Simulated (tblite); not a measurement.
## Cu₂O: one setting at a time in tblite

Simulated with tblite 0.8.0. This is a test of settings. The cell was built from a prototype and was relaxed with r2SCAN in plane waves (unnamed code). Not every such cell is a known phase. All runs are without spin polarisation.

The symmetry is Fm-3m (No. 225, cubic); a = 5.093 Å in the conventional setting, 11.01 Å³ an atom. Around O lie 8 Cu at 2.21 Å; around Cu lie 4 O at 2.21 Å.

The base run uses GFN1-xTB on a cluster of 96 atoms.

```python
import json
from ase import Atoms
from ase.build import make_supercell
from ase.units import Bohr, GPa, Hartree
from tblite.interface import Calculator

atoms = Atoms(['O', 'Cu', 'Cu'],
              cell=[[0.0, 2.54628293, 2.54628293], [2.54628293, 0.0, 2.54628293], [2.54628293, 2.54628293, 0.0]],
              scaled_positions=[[0.0, 0.0, 0.0], [0.25, 0.25, 0.25], [0.75, 0.75, 0.75]],
              pbc=True)
cluster = make_supercell(atoms, [[-2, 2, 2], [2, -2, 2], [2, 2, -2]])
calc = Calculator('GFN1-xTB', cluster.numbers, cluster.positions / Bohr, lattice=cluster.cell[:] / Bohr, periodic=cluster.pbc)
calc.set('temperature', 0.02 / Hartree)
calc.set('max-iter', 150)
res = calc.singlepoint()
levels = res.get('orbital-energies') * Hartree
nv = round(res.get('orbital-occupations').sum() / 2)
cells = len(cluster) // len(atoms)
out = {'energy_per_cell': res.get('energy') * Hartree / cells, 'homo': levels[nv - 1], 'lumo': levels[nv],
       'stress': (-res.get('virial') * Hartree / cluster.get_volume() / GPa).tolist(), 'charges': res.get('charges')[:len(atoms)].tolist(), 'electrons': 2 * nv / cells}
json.dump(out, open('results.json', 'w'))
for key, value in out.items():
    print(key, value)
```

Command: `python run.py`. It took 6.6 s on 1 thread of Arm Neoverse V2, with other jobs on the host, peak memory 0.16 GiB.

It converged with no gap at the points read and a pressure of 10.37 GPa (positive in compression). xTB was fitted to molecules, so gaps, charges and pressures of solids can be far off.

Each further run moved one setting: mixer-damping (damping of the charge mixer); accuracy (scale of the thresholds); max-iter (limit on cycles); cluster (size of the cluster in conventional cells). Changes are from the base run, which isn't itself converged in every setting; energies of another Hamiltonian, functional, basis or charge aren't compared, and those at a high electronic temperature are mostly its entropy term.

```csv
setting,how it ended,gap change (eV),energy change (meV/atom),pressure change (GPa),time (s)
mixer-damping = 0.7,converged,0.00,0.0,0.00,7.2
accuracy = 10.0,converged,0.00,0.0,0.00,5
mixer-damping = 0.1,converged,0.00,0.0,0.00,7.1
max-iter = 5 (poor on purpose),not converged,–,–,–,5.4
cluster = 1x1x1 (poor on purpose),converged,0.00,203.7,4.30,0.98
```

mixer-damping = 0.7 changes nothing that matters here. accuracy = 10.0 changes nothing that matters here. mixer-damping = 0.1 changes nothing that matters here. With max-iter = 5 the cycle ended unconverged.

The end of the log, shortened, for max-iter = 5:

```
------------------------------------------------------------
  cycle        total energy    energy error   density error
------------------------------------------------------------
      1     -436.6731519237  -4.3595578E+02   1.1610304E+00
      2     -441.9719869262  -5.2988350E+00   6.0899473E-01
      3     -441.8023939835   1.6959294E-01   2.7973270E-01
      4     -442.2972430728  -4.9484909E-01   2.8104045E-02
      5     -442.3213687999  -2.4125727E-02   1.2180188E-02
------------------------------------------------------------
 total:                                   4.865 sec
tblite.exceptions.TBLiteRuntimeError: SCF not converged in 5 cycles
```
